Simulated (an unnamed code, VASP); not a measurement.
## GaN in VASP and in the unnamed code

```
Ga N
1.0
     3.20666    0.00000    0.00000
    -1.60333    2.77705    0.00000
     0.00000    0.00000   28.00000
Ga N
1 1
Direct
  0.33333 0.66667 0.50000
  0.66667 0.33333 0.50000
```

The cell was built by a generator and needn't be a form met in nature.

Alike in both runs: functional PBE; dispersion D3(BJ); k mesh 12 × 12 × 1; occupations gaussian, width 0.02 eV; no spin polarisation.

The unnamed code relaxed the structure, and its values are those at the end. VASP's run is a single point on that final structure, the one shown.

|  | VASP | unnamed code |
| --- | --- | --- |
| version | VASP 6.6.1 | unnamed code |
| potentials or method | VASP PAW PBE potentials, release 64 (Ga_d, N) | scalar-relativistic, plane waves, PAW |
| plane-wave cutoff (eV) | 520 | 420 |
| valence electrons in the cell | 18 | 18 |

The unnamed code gave:

- gap on the k mesh at the Fermi level (eV): 2.18
- least direct gap on the mesh (eV): 2.47

Problem. What did VASP give for the same quantities?

Solution. gap on the k mesh at the Fermi level (eV): 2.19; least direct gap on the mesh (eV): 2.48.

The functional is the same, so the differences come from potentials, cutoffs and numerics.

PBE gaps usually lie below the measured ones, often by a third to a half.
